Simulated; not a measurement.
Level of theory: DFT PBE, scalar-relativistic, plane waves, PAW. Cutoff 420 eV, Γ-centred meshes of about 0.25 Å⁻¹ or finer for metals and 0.3 Å⁻¹ for insulators (2π included), Gaussian smearing. No spin polarisation.

All energies are static (0 K, no zero-point motion).

Compare these two cells of HfCl6, each relaxed at this level.

A. Space group P2/c (No. 13), monoclinic, a = 11.027 Å, b = 8.074 Å, c = 6.558 Å, β = 101.6°. Hf is surrounded by 2 Cl at 2.32 Å, 2 Cl at 2.51 Å and 2 Cl at 2.66 Å; Cl on a site of symmetry 2 has 1 Cl at 2.00 Å; Cl on a second site of symmetry 2 has 1 Cl at 2.00 Å; Cl on a site of symmetry 1 is surrounded by 1 Hf at 2.32 Å; Cl on a second site of symmetry 1 is surrounded by 2 Hf at 2.51–2.66 Å.

B. Space group R-3 (No. 148), trigonal, a = 7.347 Å, c = 16.213 Å. Hf is surrounded by 6 Cl at 2.45 Å; Cl is surrounded by 1 Hf at 2.45 Å.

Problem. Which form is favoured at zero pressure, and by what margin per atom?

Solution. A is lower, by 241 meV/atom. A has space group P2/c (No. 13), 40.8 Å³/atom and a gap of 2.65 eV on its mesh; B has space group R-3 (No. 148), 36.1 Å³/atom and no gap. A holds Cl–Cl pairs (shortest 2.00 Å); in B the shortest Cl–Cl distance is 2.97 Å. Both come from trial cells of a structure search, whose lowest cell (P1, 40.5 Å³/atom) lies 16 meV/atom below the lower of the two.

No dispersion correction is applied, so the spacing and binding between layers, chains or molecules are poorly described (P2/c, R-3), and this can change margins and order among such cells. These runs have no spin–orbit coupling, which can matter for Hf. Kohn–Sham gaps at this level usually fall short of measured ones. A magnetic state wasn't ruled out in cells without spin, among them R-3. A has imaginary phonons (to 42i cm⁻¹), so it is a saddle point at this level. Other cells relaxed within their symmetry can be saddle points. Some candidate types were left out of the draw beforehand, so a known form may be missing.

Wall times, where recorded: PBE cell relaxation (3 runs, 7 to 14 atoms), 18 s to 5 min each on 1 to 4 threads; PBE phonon run, 6.3 min on 3 threads. They ran on AMD EPYC 9R45 (Zen 5). Launch command of the longest: `dft run input.yaml --threads 3 --pin off --max-ram 7680MiB --backend cpu --events-out ev --progress --plain --runs-dir out`. Each time covers all that its run computed. The hosts were shared, and the program was a development build.
